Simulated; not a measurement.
Level of theory: DFT PBE+D3(BJ), scalar-relativistic, plane waves, PAW. Settings: cutoff 420 eV, Γ-centred meshes spaced at most about 0.3 Å⁻¹ (2π included), Gaussian smearing. No spin polarisation in the final relaxations.

These are static total energies at zero pressure. All come from trial cells, and lower structures may exist.

Problem. Order these relaxed structures of HfS2 by energy, lowest first, with the energy over the lowest of them.
A.

```
Hf S
1.0
     3.12590   -1.80454    0.00000
     3.12590    1.80454    0.00000
    -2.14485    0.00000   11.69100
Hf S
2 4
Cartesian
  2.0535 0.0000 5.8455
  0.0000 0.0000 0.0000
  -0.0306 0.0000 7.2991
  4.1376 0.0000 4.3919
  2.0846 0.0000 1.4540
  2.0223 0.0000 10.2370
```

B.

```
Hf S
1.0
     3.60903    0.00000    0.00000
    -1.80451    3.12551    0.00000
     0.00000    0.00000   12.61168
Hf S
2 4
Direct
  0.00000 0.00000 0.00000
  0.00000 0.00000 0.50000
  0.66667 0.33333 0.11535
  0.33333 0.66667 0.88465
  0.33333 0.66667 0.61535
  0.66667 0.33333 0.38465
```

Solution. A (0 meV/atom), B (23 meV/atom). Forms: A C2/m; B P6_3/mmc. Counting S atoms around Hf (those within 1.25 times the shortest such distance or 1.15 times the sum of covalent radii, 1.27 where that leaves under three): A has Hf 6; B has Hf 6.

Spin–orbit coupling, which can matter for Hf, is left out. Cells relaxed within their symmetry can be saddle points. The C2/m cell of HfS2 came from shaking the P6_3/mmc one. Some types were kept out of the candidates beforehand, so the set may lack a known form.

Timing: of two of the runs behind this (PBE+D3(BJ) cell relaxation; inputs of 6 atoms), the shorter needed 2.1 min of wall time and the longer 4 min, on one thread of Intel Xeon at 2.7 GHz. Launch command: `dft run input.yaml --threads 1 --pin off --max-ram 2560MiB --backend cpu --events-out ev --progress --plain --runs-dir out`. The hosts were shared with other jobs. The program was a development build.
